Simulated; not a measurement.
System: FeF2, 6 atoms in the cell.

```
Fe F
1.0
     4.70000    0.00000    0.00000
     0.00000    4.70000    0.00000
     0.00000    0.00000    3.31000
Fe F
2 4
Direct
  0.00000 0.00000 0.00000
  0.50000 0.50000 0.50000
  0.30000 0.30000 0.00000
  0.70000 0.70000 0.00000
  0.80000 0.20000 0.50000
  0.20000 0.80000 0.50000
```

Theory: PBE, plane waves, PAW datasets (generated soft set 1) (development build).

Cutoff 420 eV; k-mesh 4×4×6 Γ-centred; fixed occupations; starting moments Fe1 4, Fe2 -4 μB.

As given, the pressure is 2.58 GPa.

```json
{"atom": "Fe1", "Fx (eV/Å)": "0.000", "Fy (eV/Å)": "0.000", "Fz (eV/Å)": "0.000", "moment (μB)": "3.30"}
{"atom": "Fe2", "Fx (eV/Å)": "0.000", "Fy (eV/Å)": "0.000", "Fz (eV/Å)": "0.000", "moment (μB)": "-3.30"}
{"atom": "F3", "Fx (eV/Å)": "-0.044", "Fy (eV/Å)": "-0.044", "Fz (eV/Å)": "0.000", "moment (μB)": "-0.01"}
{"atom": "F4", "Fx (eV/Å)": "0.044", "Fy (eV/Å)": "0.044", "Fz (eV/Å)": "0.000", "moment (μB)": "-0.01"}
{"atom": "F5", "Fx (eV/Å)": "-0.044", "Fy (eV/Å)": "0.044", "Fz (eV/Å)": "0.000", "moment (μB)": "0.01"}
{"atom": "F6", "Fx (eV/Å)": "0.044", "Fy (eV/Å)": "-0.044", "Fz (eV/Å)": "0.000", "moment (μB)": "0.01"}
```
Site moments are counted near each atom and needn't add up to the net moment.

Question: The cell is scaled to 98 % of its volume at fixed fractional coordinates. What happens?

Answer: The pressure rises by 2.322 GPa to 4.905 GPa, a clamped-ion bulk modulus of about 115 GPa at this volume, and the free energy changes by +5.7 meV/atom.

```tsv
atom	Fx (eV/Å)	Fy (eV/Å)	Fz (eV/Å)	moment (μB)
Fe1	0.000	0.000	0.000	3.29
Fe2	0.000	0.000	0.000	-3.29
F3	-0.033	-0.033	0.000	-0.01
F4	0.033	0.033	0.000	-0.01
F5	-0.033	0.033	0.000	0.01
F6	0.033	-0.033	0.000	0.01
```
Site moments are counted near each atom and needn't add up to the net moment.

The stress includes the program's correction for the finite plane-wave basis.

The k-mesh is modest, so these values aren't fully converged in k. One magnetic order was tried; another may lie lower.
